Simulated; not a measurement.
# Kick test of a cell of BeS

The cell was found from a structure generator's guess, not taken from experiment.

Computed with DFT PBE, scalar-relativistic, plane waves, PAW. Plane waves to 420 eV, a k mesh through Γ of 12×10×6 on the computed 6-atom cell and Gaussian smearing (0.02 eV); no spin polarisation.

The cell below (6 atoms, space group Pmmm (No. 47)) is relaxed within its symmetry.

```
Be S
1.0
     3.28050    0.00000    0.00000
     0.00000    3.49745    0.00000
     0.00000    0.00000    8.04541
Be S
3 3
Direct
  0.50000 0.50000 0.16459
  0.50000 0.50000 0.83541
  0.00000 0.00000 0.50000
  0.50000 0.00000 0.31536
  0.00000 0.50000 0.00000
  0.50000 0.00000 0.68464
```

For the test a repeat of it with 12 atoms (edges 3.50, 6.56, 8.05 Å) was strained at random (σ = 1.5 % a component), the atoms were moved at random (σ = 0.05 Å), and all was relaxed again on a coarse 4×2×2 mesh (in the run’s order of axes) with 0.10 eV smearing, with no symmetry imposed.

Task: Does it come back?

Result: It doesn't return. The energy falls by 113 meV/atom on that mesh, the volume changes by -6.7 %, and the end has space group Pccm (No. 49) at a loose tolerance. Relaxed again on a 6×4×4 mesh with 0.02 eV smearing, the new structure lies 106 meV/atom below the first (mesh in the axes of the run's cell; the cell below is made exact in the group named). Space group Pccm (No. 49), orthorhombic, a = 3.507 Å, b = 7.768 Å, c = 6.307 Å. Around Be on a site of symmetry m lie 4 S at 2.12–2.17 Å; around Be on a site of symmetry 222 lie 4 S at 2.16 Å; S on a site of symmetry m has 4 Be at 2.13–2.17 Å; S on a site of symmetry 222 is surrounded by 4 Be at 2.12 Å.

```cif
data_structure
_symmetry_space_group_name_H-M 'Pccm'
_symmetry_Int_Tables_number 49
_cell_length_a 3.5070
_cell_length_b 7.7678
_cell_length_c 6.3070
_cell_angle_alpha 90.000
_cell_angle_beta 90.000
_cell_angle_gamma 90.000
_cell_volume 171.81
loop_
_atom_site_label
_atom_site_type_symbol
_atom_site_symmetry_multiplicity
_atom_site_Wyckoff_symbol
_atom_site_fract_x
_atom_site_fract_y
_atom_site_fract_z
_atom_site_occupancy
Be1 Be 4 q 0.83189 0.83353 0.00000 1
Be2 Be 2 h 0.50000 0.50000 0.75000 1
S1 S 4 q 0.32521 0.67392 0.00000 1
S2 S 2 e 0.00000 0.00000 0.25000 1
```

Wall time of the runs, where recorded: PBE single point (12 atoms), 4 s; PBE cell relaxation (3 runs, 6 to 12 atoms), 44 to 48 s each. They ran on one thread of Arm Neoverse V2. Launch command: `dft run input.yaml --threads 1 --pin off --max-ram 2560MiB --backend cpu --events-out ev --progress --plain --runs-dir out`. Each time covers all that its run computed. The hosts were shared, so the times are rough. The program was a development build.
